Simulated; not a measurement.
**Zn started on a Sn site next to Sn started in the widest void in rutile SnO2, 73 atoms, charge +2**

All numbers come from an electronic-structure code (PAW, plane waves, no spin–orbit coupling) at the single k point (¼, ¼, ¼) without its symmetry partners. The atoms were relaxed with PBEsol in a fixed cell; other functionals are single points on those atoms unless said otherwise. The valence top and gap of the host come from its small cell on a dense mesh, with the band extrema sought between the mesh points, lined up by the mean potential, PBEsol gap 0.92 eV, HSE06 gap 2.75 eV. The charge correction uses an assumed dielectric constant of 12.

Relaxed structure:

```cif
data_structure
_symmetry_space_group_name_H-M 'P 1'
_symmetry_Int_Tables_number 1
_cell_length_a 9.5381
_cell_length_b 9.5381
_cell_length_c 9.6363
_cell_angle_alpha 90.000
_cell_angle_beta 90.000
_cell_angle_gamma 90.000
_cell_volume 876.66
loop_
_atom_site_label
_atom_site_type_symbol
_atom_site_fract_x
_atom_site_fract_y
_atom_site_fract_z
_atom_site_occupancy
Sn1 Sn 0.00012 0.99590 0.99618 1
Sn2 Sn 0.00114 0.99423 0.33171 1
Sn3 Sn 0.00015 0.99579 0.66715 1
Sn4 Sn 0.00003 0.49042 0.99616 1
Sn5 Sn 0.99903 0.49210 0.33170 1
Sn6 Sn 0.00000 0.49059 0.66714 1
Sn7 Sn 0.50014 0.98949 0.99845 1
Sn8 Sn 0.49498 0.02267 0.33179 1
Sn9 Sn 0.50028 0.98947 0.66493 1
Sn10 Sn 0.49993 0.49685 0.99843 1
Sn11 Sn 0.49993 0.49689 0.66492 1
Sn12 Sn 0.24395 0.24289 0.16208 1
Sn13 Sn 0.24389 0.24289 0.50131 1
Sn14 Sn 0.25482 0.24563 0.83167 1
Sn15 Sn 0.23878 0.74097 0.16171 1
Sn16 Sn 0.23916 0.74105 0.50157 1
Sn17 Sn 0.25079 0.74479 0.83166 1
Sn18 Sn 0.75621 0.24345 0.16209 1
Sn19 Sn 0.75626 0.24347 0.50132 1
Sn20 Sn 0.74532 0.24072 0.83169 1
Sn21 Sn 0.76136 0.74530 0.16171 1
Sn22 Sn 0.76101 0.74535 0.50157 1
Sn23 Sn 0.74935 0.74157 0.83166 1
Sn24 Sn 0.50521 0.46366 0.33176 1
Zn1 Zn 0.50006 0.74313 0.33060 1
O1 O 0.15498 0.14572 0.99562 1
O2 O 0.15581 0.14259 0.33167 1
O3 O 0.15492 0.14573 0.66775 1
O4 O 0.15567 0.64100 0.99564 1
O5 O 0.15278 0.64468 0.33170 1
O6 O 0.15576 0.64106 0.66758 1
O7 O 0.65600 0.13947 0.00073 1
O8 O 0.65535 0.15596 0.33172 1
O9 O 0.65605 0.13949 0.66268 1
O10 O 0.65483 0.64760 0.00166 1
O11 O 0.66599 0.63353 0.33165 1
O12 O 0.65475 0.64766 0.66175 1
O13 O 0.34412 0.34686 0.00070 1
O14 O 0.34477 0.33044 0.33171 1
O15 O 0.34411 0.34689 0.66265 1
O16 O 0.34534 0.83867 0.00168 1
O17 O 0.33417 0.85279 0.33159 1
O18 O 0.34540 0.83875 0.66176 1
O19 O 0.84519 0.34060 0.99564 1
O20 O 0.84433 0.34376 0.33168 1
O21 O 0.84521 0.34065 0.66777 1
O22 O 0.84444 0.84534 0.99568 1
O23 O 0.84736 0.84167 0.33168 1
O24 O 0.84441 0.84530 0.66761 1
O25 O 0.09424 0.39510 0.16543 1
O26 O 0.09422 0.39514 0.49795 1
O27 O 0.09685 0.39385 0.83163 1
O28 O 0.09121 0.89446 0.16336 1
O29 O 0.09133 0.89443 0.49997 1
O30 O 0.09622 0.89508 0.83169 1
O31 O 0.59719 0.39082 0.15935 1
O32 O 0.59722 0.39074 0.50409 1
O33 O 0.59411 0.39610 0.83169 1
O34 O 0.58850 0.88870 0.17731 1
O35 O 0.58850 0.88891 0.48599 1
O36 O 0.59316 0.89097 0.83171 1
O37 O 0.40300 0.09557 0.15940 1
O38 O 0.40290 0.09555 0.50409 1
O39 O 0.40605 0.09026 0.83167 1
O40 O 0.41152 0.59743 0.17733 1
O41 O 0.41180 0.59762 0.48600 1
O42 O 0.40699 0.59539 0.83171 1
O43 O 0.90589 0.09120 0.16543 1
O44 O 0.90594 0.09122 0.49794 1
O45 O 0.90328 0.09249 0.83165 1
O46 O 0.90901 0.59190 0.16335 1
O47 O 0.90876 0.59188 0.49995 1
O48 O 0.90393 0.59128 0.83169 1
```

Chemical potentials μ are those of reference phases of the elements at zero temperature by the same functional (the usual solids, diamond for C, grey Sn, and the molecules H2, N2, O2, F2, Cl2, Br2 and S8).

```csv
functional,E(defect) − E(host) − Σ nμ + q·E_VBM (eV),monopole (eV),alignment (eV),formation energy at E_F = VBM (eV),moment (μB),"wall time, shared host"
PBEsol,-2.81,0.71,0.13,-1.97,0 (no spin),33 s on NVIDIA GB300 (relaxation)
HSE06,-5.10,0.71,0.15,-4.24,0 (no spin),29 s on NVIDIA GB300
```

HSE06 one-electron levels near the gap (the ten most localised at most), from the host's valence top, not corrected for the charge's images:

```csv
level (eV),spin,filling,atoms sharing it,element of the atom with most weight
-0.29,both,2.00,30.2,spread
-0.20,both,2.00,24.8,spread
0.02,both,2.00,44.9,spread
```

All elements are taken at their own reference at once; growth conditions shift these energies, within the limits that competing phases set.

One k point and a cell of this size can leave errors of several tenths of an eV in such numbers.
